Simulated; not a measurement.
The calculation used DFT PBE, scalar-relativistic, plane waves, PAW. All cells share a 420 eV cutoff and Γ-centred k meshes spaced about 0.3 Å⁻¹ or finer (0.25 for metals, 2π included). No spin polarisation.

Structures of Cd2Se3, relaxed with PBE:

A.

Space group P-6m2 (No. 187). a = 4.407 Å, b = 4.407 Å, c = 9.169 Å, α = 90.00°, β = 90.00°, γ = 120.00°
```
atom  site  symmetry       x       y       z
  Cd    1a      -6m2  0.0000  0.0000  0.0000
  Cd    1d      -6m2  0.3333  0.6667  0.5000
  Se    2i       3m. 0.6667  0.3333  0.1404
  Se    1b      -6m2  0.0000  0.0000  0.5000
```

B.

Space group R-3m:H (No. 166). a = 4.068 Å, b = 4.068 Å, c = 24.885 Å, α = 90.00°, β = 90.00°, γ = 120.00°
```tsv
atom	site	symmetry	x	y	z
Cd	6c	3m	0.6667	0.3333	0.7345
Se	6c	3m	0.0000	0.0000	0.7936
Se	3a	-3m	0.0000	0.0000	0.0000
```

With PBE the energies per atom relative to A are: B −26 meV.

**Question.** Does r2SCAN, as single points on these cells at 500 eV, keep the order?

**Answer.** The order stays B < A.

| cell | group | coarse PBE screen (meV/atom, to 10) | PBE, fine mesh (meV/atom) | r2SCAN at the PBE cell (meV/atom) | r2SCAN pressure (GPa) | gap PBE (eV) | gap r2SCAN (eV) |
| --- | --- | --- | --- | --- | --- | --- | --- |
| A | P-6m2 | 0 | 0 | 0 | -1.4 | 0.00 | 0.30 |
| B | R-3m | -50 | -26 | -16 | -1.4 | 0.00 | 0.00 |

Energies count from A, gaps are read on the mesh, and pressure is positive in compression.

For metals, differences of a few meV/atom aren't resolved. No dispersion correction is applied, so the spacing and binding between layers, chains or molecules are poorly described (P-6m2, R-3m), and this can change margins and order among such cells. The zero gap of P-6m2 may come from the functional, which often closes small gaps, or the cell may be a true semimetal. Cells relaxed within their symmetry can be saddle points.

Wall times with 5 atoms in the input, where recorded: r2SCAN single point (2 runs), 82 s to 2.6 min each; PBE cell relaxation (2 runs), 5.4 to 5.6 min each. They ran on one thread of Arm Neoverse V2. Launch command: `dft run input.yaml --threads 1 --pin off --max-ram 2560MiB --backend cpu --events-out ev --progress --plain --runs-dir out`. This isn't a like-for-like benchmark. The hosts were shared with other jobs. The program was a development build.
